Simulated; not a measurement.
Notes on YAu

```
Y Au
1.0
     3.55833    0.00000    0.00000
     0.00000    3.55833    0.00000
     0.00000    0.00000    3.55833
Y Au
1 1
Direct
  0.50000 0.50000 0.50000
  0.00000 0.00000 0.00000
```

Level: PBE, no spin polarisation; 420 eV; 9×9×9 Γ-centred mesh; fermi-dirac occupations (width 0.1 eV); the program, fixed geometry.

Q: What happens at the Fermi level?

A: It is a metal, with about 1.1 states/eV a cell as the mean within 0.25 eV of the Fermi level, mostly Y d (64 %).

Q: Is it stable against the elements?

A: -0.87 eV an atom against the elements' usual phases (free molecules for gases, crystals otherwise, with no correction for O₂ or N₂), so it is bound against them; other compounds may still compete. Relaxing would lower it.

Q: What does the stress say?

A: The pressure is 3.7 GPa (compression positive), so with the atoms held at these fractions the cell would first expand.

Q: Which element gives electrons and which takes them?

A: Bader charges in e: Y +1.61, Au -1.61. In the mean Y gives up most and Au takes most.

Origin: a known structure type with other elements, at an estimated volume, so it need not be a known compound.

Run time, from a saved density: 6.6 s on 1 thread of AMD EPYC 9R45 96-Core Processor (Zen 5), on a shared host, peak memory 0.39 GiB. The time holds forces, stress, Bader, DOS, bands, ELF.
